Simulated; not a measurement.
# From three elastic constants to directional properties of GaAs

Computed with DFT PBE0, scalar-relativistic, plane waves, PAW. Settings: 420 eV plane-wave cutoff, Γ-centred 6×6×6 mesh, fixed occupations. No spin polarisation.

The cell is fixed (symmetry leaves no force on the atoms) and stands under 0.0 GPa:
```cif
data_structure
_symmetry_space_group_name_H-M 'F-43m'
_symmetry_Int_Tables_number 216
_cell_length_a 5.6766
_cell_length_b 5.6766
_cell_length_c 5.6766
_cell_angle_alpha 90.000
_cell_angle_beta 90.000
_cell_angle_gamma 90.000
_cell_volume 182.92
loop_
_atom_site_label
_atom_site_type_symbol
_atom_site_symmetry_multiplicity
_atom_site_Wyckoff_symbol
_atom_site_fract_x
_atom_site_fract_y
_atom_site_fract_z
_atom_site_occupancy
Ga1 Ga 4 a 0.00000 0.00000 0.00000 1
As1 As 4 d 0.25000 0.25000 0.75000 1
```

The cell is the ideal cubic zincblende prototype.

With ions relaxed, on the cubic axes: C11 = 119.6, C12 = 51.0, C44 = 60.6 GPa. The density is 5.252 g/cm³.

Problem. Is the crystal stable against strain, and how anisotropic is it?

Solution. Born's conditions hold: C11 + 2C12 = 221.7, C11 − C12 = 68.6 and C44 = 60.6 GPa are all positive. B = (C11 + 2C12)/3 = 73.9 GPa. The two shear moduli are C44 and C′ = (C11 − C12)/2 = 34.3 GPa, so Zener's ratio is A = C44/C′ = 1.77: the tetragonal shear C′ is the soft one, as in many fcc and bcc metals and zincblende crystals. The Cauchy pressure C12 − C44 is -9.6 GPa; it would vanish for pair forces between atoms on inversion centres at zero pressure, and a negative value is usual with directional bonding, though many-body forces give one in some ionic oxides too.

Problem. Give the sound speeds along the three symmetry directions.

Solution. The Christoffel equation gives ρv² for each branch:
| direction | branch | ρv² | GPa | v (m/s) |
| --- | --- | --- | --- | --- |
| [100] | L | C11 | 119.6 | 4772 |
| [100] | T (×2) | C44 | 60.6 | 3397 |
| [110] | L | (C11 + C12 + 2C44)/2 | 145.9 | 5271 |
| [110] | T, u ∥ [001] | C44 | 60.6 | 3397 |
| [110] | T, u ∥ [1-10] | (C11 − C12)/2 | 34.3 | 2555 |
| [111] | L | (C11 + 2C12 + 4C44)/3 | 154.7 | 5427 |
| [111] | T (×2) | (C11 − C12 + C44)/3 | 43.1 | 2863 |

In a piezoelectric crystal some branches stiffen further, which is left out.

Problem. How does Young's modulus depend on direction?

Solution. Inverting gives S11 = 11.225, S12 = -3.357, S44 = 16.499 TPa⁻¹. Along a unit vector (l, m, n), 1/E = S11 − 2(S11 − S12 − S44/2)(l²m² + m²n² + n²l²), where the last bracket is 0, 1/4 and 1/3 for [100], [110] and [111]: E = 89, 124 and 143 GPa. With A > 1 the body diagonal is stiffest. For a film on (001), the biaxial modulus is C11 + C12 − 2C12²/C11 = 127 GPa and the normal strain is −2C12/C11 = -0.85 times the in-plane one.

Cost: 2 runs of about 60 core-minutes in all, on Arm Neoverse V2 (shared hosts).